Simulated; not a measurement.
# What a trial cell of SnP3 relaxes into

The calculation used DFT PBE, scalar-relativistic, plane waves, PAW. Cutoff 420 eV, Γ-centred k mesh, Gaussian smearing, no spin polarisation in the final step.

The start is a random cell of SnP3 with space group P-6 (No. 174), drawn with lower limits on the distances.

```
CELL_PARAMETERS angstrom
6.53139 0.00000 0.00000
-3.26570 5.65635 0.00000
0.00000 0.00000 5.16739
ATOMIC_POSITIONS crystal
Sn 0.66667 0.33333 0.27024
Sn 0.66667 0.33333 0.72976
P 0.25491 0.50491 0.25491
P 0.25000 0.74509 0.25491
P 0.49509 0.75000 0.25491
P 0.25491 0.50491 0.74509
P 0.25000 0.74509 0.74509
P 0.49509 0.75000 0.74509
```

Cell and atoms relax at zero pressure; the relaxation can't lower the symmetry of the start. After a coarse first stage the cell is made exact in the group found at 0.06 Å.

The zero of energy is the elements' standard structures at the same level; no fitted shifts are applied.

Q: What does it relax into?

A: It keeps P-6 (No. 174). Conventional cell: a = 6.958 Å, c = 2.664 Å. Sn is coordinated by 2 Sn at 2.66 Å and 3 P at 2.96 Å; P has 2 P at 2.26 Å, 2 P at 2.66 Å and 1 Sn at 2.96 Å.

```
Sn P
1.0
     6.95759    0.00000    0.00000
    -3.47880    6.02545    0.00000
     0.00000    0.00000    2.66403
Sn P
1 3
Direct
  0.66667 0.33333 0.50000
  0.33384 0.47912 0.50000
  0.14528 0.66616 0.50000
  0.52088 0.85472 0.50000
```

Q: What are its volume, energy, density and gap?

A: The volume per atom is 27.92 Å³, the density is 3.15 g/cm³ and the energy over the elements is 0.36 eV/atom. The gap on the 9×9×16 mesh is 0 eV (a metal).

The final run used a 9×9×16 mesh on its 4-atom cell and 0.10 eV smearing. For metals, differences of a few meV/atom aren't resolved. A structure relaxed within its symmetry needn't be a true minimum.

Time and hardware: 4 timed runs behind this (inputs of 2 to 8 atoms) needed 5.6 s to 6 min of wall time each, on one thread (processor not recorded). The program was a development build.
